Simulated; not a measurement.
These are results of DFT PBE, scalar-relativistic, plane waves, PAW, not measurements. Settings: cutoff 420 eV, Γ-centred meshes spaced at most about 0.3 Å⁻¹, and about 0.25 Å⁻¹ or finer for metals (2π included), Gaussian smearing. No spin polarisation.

All energies are static (0 K, no zero-point motion).

Question: Order these relaxed structures of LiSi2 by energy, lowest first, with the energy over the lowest of them.
A.

```
Li Si
1.0
     4.28088    0.00000    0.00000
    -2.14044    3.70735    0.00000
     0.00000    0.00000    5.64616
Li Si
2 4
Direct
  0.00000 0.00000 0.25000
  0.00000 0.00000 0.75000
  0.66667 0.33333 0.03412
  0.33333 0.66667 0.53412
  0.66667 0.33333 0.46588
  0.33333 0.66667 0.96588
```

B.

```
Li Si
1.0
     1.61384    0.93175    5.79366
    -1.61384    0.93175    5.79366
     0.00000   -1.86350    5.79366
Li Si
1 2
Direct
  0.00000 0.00000 0.00000
  0.78863 0.78863 0.78863
  0.21137 0.21137 0.21137
```

C.

```
Li Si
1.0
     0.00000    2.81492    2.81492
     2.81492    0.00000    2.81492
     2.81492    2.81492    0.00000
Li Si
1 2
Direct
  0.00000 0.00000 0.00000
  0.25000 0.25000 0.25000
  0.75000 0.75000 0.75000
```

D.

```
Li Si
1.0
     5.50324    0.00000    0.00000
    -2.75162    4.76594    0.00000
     0.00000    0.00000    5.48867
Li Si
3 6
Cartesian
  1.1443 0.0000 3.6591
  -0.5721 0.9910 1.8296
  2.1795 3.7750 0.0000
  1.9541 1.1107 0.4846
  3.5643 1.1370 4.1438
  2.7364 2.5183 2.3142
  -0.0152 2.2476 5.0040
  -0.7975 3.6553 1.3449
  0.8127 3.6289 3.1745
```

Answer: A (0 meV/atom), D (86 meV/atom), B (187 meV/atom), C (299 meV/atom). Forms: A P6_3/mmc; D P3_221; B R-3m; C fluorite type, Fm-3m. Counting Si atoms around Li (those within 1.25 times the shortest such distance or 1.15 times the sum of covalent radii; a plus sign parts nearer from farther groups; the shortest distance is added where it exceeds 1.18 times the sum of covalent radii): A has Li 12; D has Li 6+4; B has Li 6 from 2.8 Å; C has Li 8. A holds Si–Si bonds in all directions (shortest 2.44 Å); D holds Si–Si bonds in all directions (shortest 2.38 Å); B holds Si–Si nets (shortest 2.43 Å) (bonds between like non-metal atoms; other contacts aren't counted). All come from invented guesses. Shaken at random and relaxed again, A falls into a cell with space group Cmcm (No. 63), 14 meV/atom lower and the lowest form computed, so it is a saddle point or a shallow minimum.

Cells without such a test can be saddle points. Some structure types and database cells were kept out of the candidates from the start, so a known form may be missing.
